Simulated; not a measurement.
LaP built on the rocksalt prototype was relaxed with 5 functionals, cell and atoms free, the symmetry of the start kept (meshes: PBE 6×6×6, r2SCAN 6×6×6, PBEsol 6×6×6, LDA 6×6×6, HSE06 4×4×4). (Simulation; spin polarisation is off.)

The HSE06 result:
```xyz
2
Lattice="0.0000 3.0303 3.0303 3.0303 0.0000 3.0303 3.0303 3.0303 0.0000" Properties=species:S:1:pos:R:3 pbc="T T T"
La    0.0000    0.0000    0.0000
P     3.0303    3.0303    3.0303
```

The symmetry is Fm-3m (No. 225, cubic); a = 6.061 Å in the conventional setting, 27.83 Å³ an atom. Around La lie 6 P at 3.03 Å; around P lie 6 La at 3.03 Å.

**Question.** What lattice does r2SCAN give?

**Answer.** a = 6.075 Å; the volume differs by +0.7 % from HSE06's. La is surrounded by 6 P at 3.04 Å; P is surrounded by 6 La at 3.04 Å.

**Question.** How does the cell change with LDA?

**Answer.** a = 5.943 Å; the volume differs by -5.7 % from HSE06's. Around La lie 6 P at 2.97 Å; around P lie 6 La at 2.97 Å.

**Question.** Held at the r2SCAN cell, what mean stress do LDA and PBE find, and does its sign point to their own minimum?

**Answer.** Yes. LDA -4.80 GPa, and its relaxed volume is -6.4 % from r2SCAN's; PBE -0.75 GPa, and its relaxed volume is -1.0 % from r2SCAN's. Compression counts positive, so a positive stress asks for a larger cell.

The cell is metallic with PBE, PBEsol, LDA, and these meshes limit the relaxed cells of a metal. A gap that a hybrid shows on its coarser mesh alone may close between the points.

The runs are scalar-relativistic, without spin-orbit coupling.

The meshes of the hybrids are coarse, so their gaps aren't converged to the digits shown.

Wall-clock times with 2 atoms in the input: LDA single point, 0.78 s; PBE band structure, 0.91 s; LDA relaxation, 1.6 s; PBEsol relaxation, 1.7 s; PBE relaxation, 2.4 s; r2SCAN relaxation, 3.6 s; HSE06 relaxation, 23 s. They ran on 4 threads of Arm Neoverse V1. Launch command: `dft run input.yaml --threads 4 --pin off --max-ram 7372MiB --backend cpu --events-out ev --progress --plain --runs-dir out`. The times give a sense of scale, and aren't a controlled comparison. The hosts were shared, and the program was a development build.
